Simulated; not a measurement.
**Structure relaxation of Ti2B3**

Level of theory: DFT PBE, scalar-relativistic, plane waves, PAW. Cutoff 420 eV, Γ-centred k mesh, Gaussian smearing, no spin polarisation in the final step.

This is the end of a relaxation of cell and atoms.

```
CELL_PARAMETERS angstrom
3.68951 0.00000 0.00000
-1.84475 3.19521 0.00000
0.00000 0.00000 4.56453
ATOMIC_POSITIONS crystal
Ti 0.33333 0.66667 0.25271
Ti 0.66667 0.33333 0.74729
B 0.00000 0.00000 0.00000
B 0.33333 0.66667 0.74761
B 0.66667 0.33333 0.25239
```

Energies over the elements count from the elements' standard structures at the same level, with no empirical corrections.

Task: What space group does it have?

Result: P-3m1 (No. 164). Conventional cell: a = 3.690 Å, c = 4.565 Å. Ti is coordinated by 3 B at 2.13 Å and 5 B at 2.26–2.42 Å; B on Wyckoff site a (1 atom of the primitive cell) is coordinated by 6 B at 2.42 Å and 6 Ti at 2.42 Å; around B on Wyckoff site d (2 atoms of the primitive cell) lie 3 Ti at 2.13 Å, 2 Ti at 2.26–2.31 Å and 3 B at 2.42 Å.

Task: What is its formation energy per atom?

Result: 0.10 eV/atom.

Task: Is it a metal?

Result: Yes, bands cross the Fermi level on the 12×12×8 mesh.

The final run used a 12×12×8 mesh on its 5-atom cell and 0.10 eV smearing. The k mesh leaves about 4 meV/atom of noise in metals. The cell came from a trial start, so Ti2B3 may not exist in this structure.

Cost: 6 runs of about 8.9 core-minutes in all, on Intel Xeon Platinum 8259CL (Skylake/Cascade Lake) (shared hosts).